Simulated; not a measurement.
This run works on a generated trial structure, not on a known crystal.

Input and command of a plane-wave DFT calculation:

```yaml
crystal:
  lattice:
    - [4.0946292667, 0.0, 0.0]
    - [0.0, 4.0946292667, 0.0]
    - [0.0, 0.0, 7.3734467089]
  atoms:
    - { symbol: Si, position: [0.5, 0.0, 0.2690662842] }
    - { symbol: Si, position: [0.0, 0.5, 0.7309337158] }
    - { symbol: Sn, position: [0.0, 0.0, 0.0] }
    - { symbol: Sn, position: [0.5, 0.0, 0.6528609658] }
    - { symbol: Sn, position: [0.0, 0.5, 0.3471390342] }
basis:
  ecutwfc: 420
kpoints:
  mp_grid: { grid: [8, 8, 4] }
hamiltonian:
  xc: pbe
scf:
  occupations: { method: gaussian, width: 0.1 }
output:
  forces: true
  stress: true
  eigenvalues: true
relax:
  adjacent_minimum: "off"
  f_tol: 0.01
  max_steps: 80
  cell: { stress_tol: 0.05 }
```

```bash
dft run input.yaml --threads 1 --pin off --max-ram 2560MiB --backend cpu --events-out ev --progress --plain --runs-dir out
```

Processor: Arm Neoverse V2, 1 thread, on a host shared with other jobs.

Q: How long does it run, and how much memory does it take?

A: About 99 s, peak memory 0.41 GiB. It solves 30 bands at 45 k points (after reduction by symmetry) with about 2425 plane waves (on the last cell), in 35 SCF iterations over 6 ionic steps.
